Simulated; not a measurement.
**SnSSe: the band gap up the ladder of functionals**

An exercise on one series of results from a longer session: the logs are not shown, and one member is left open.

Code: an electronic-structure code. PAW datasets, plane waves. No spin polarisation and no zero-point or thermal motion; the cell was built from a prototype and may be hypothetical.

2 further runs of the same task are left out: 1 for a known fault of the program, 1 that didn't finish.

## The structure to begin with

The cell was relaxed beforehand with r2SCAN.

The sheet's in-plane cell has a = 3.754 Å, b = 3.754 Å (γ = 120.0°), and its outermost atoms lie 3.03 Å apart along the normal. Near Sn stand 3 S at 2.60 Å and 3 Se at 2.69 Å; near S stand 3 Sn at 2.60 Å; near Se stand 3 Sn at 2.69 Å.

As a file:

```cif
data_structure
_symmetry_space_group_name_H-M 'P 1'
_symmetry_Int_Tables_number 1
_cell_length_a 3.7536
_cell_length_b 3.7536
_cell_length_c 29.8765
_cell_angle_alpha 90.000
_cell_angle_beta 90.000
_cell_angle_gamma 120.000
_cell_volume 364.55
loop_
_atom_site_label
_atom_site_type_symbol
_atom_site_fract_x
_atom_site_fract_y
_atom_site_fract_z
_atom_site_occupancy
Sn1 Sn 0.00000 0.00000 0.30294 1
S1 S 0.33333 0.66667 0.35117 1
Se1 Se 0.66667 0.33333 0.24961 1
```
Periodic in the plane only; c spans the vacuum.

Set-up of the first run:

Contents of input.yaml:

```yaml
crystal:
  lattice:
    - [3.7536165492, 0.0, 0.0]
    - [-1.8768082746, 3.2507272877, 0.0]
    - [0.0, 0.0, 29.876475856]
  atoms:
    - { symbol: Sn, position: [0.0, 0.0, 0.3029443765] }
    - { symbol: S, position: [0.3333333333, 0.6666666667, 0.3511709074] }
    - { symbol: Se, position: [0.6666666667, 0.3333333333, 0.2496057618] }
  periodic: [true, true, false]
kpoints:
  mp_grid: { grid: [12, 12, 1] }
  band_path:
    path:
      - [0, 0, 0]
      - [0.5, 0, 0]
      - [0.333333333333, 0.333333333333, 0]
      - [0, 0, 0]
    npoints: 10
hamiltonian:
  xc: pbe
scf:
  occupations: { method: fermi_dirac, width: 0.02 }
  n_extra_bands: 4
output:
  forces: true
  stress: true
  eigenvalues: true
```

Among the steps run: PBE bands along the symmetry lines; r2SCAN; Single point with HSE06; PBE+SOC at the same geometry; PBE0; LDA at the same geometry.

One of the session's tables, all rows but one given; the rest of the session is left out.

| level | gap (eV) |
| --- | --- |
| PBE | 1.04 |
| r2SCAN | 1.34 |
| HSE06 | 1.75 |
| PBE+SOC | ? |
| PBE0 | 2.43 |
| LDA | 0.89 |

Estimate the missing values for PBE+SOC.

**Answer.** gap (eV): 0.91. In the column «gap (eV)» it lies between LDA (0.89) and PBE (1.04).

Meshes: PBE 12×12×1, r2SCAN 12×12×1, HSE06 6×6×1, PBE+SOC 12×12×1, PBE0 6×6×1, LDA 12×12×1

PBE reaches 59 % of the HSE06 value, and r2SCAN 77 %. PBE0 lies 0.68 eV above HSE06, which differs from it by screening the long-range exchange.

Caveats from the session: Warnings in the runs' records: stress scf threshold loose, stress exchange threshold loose.
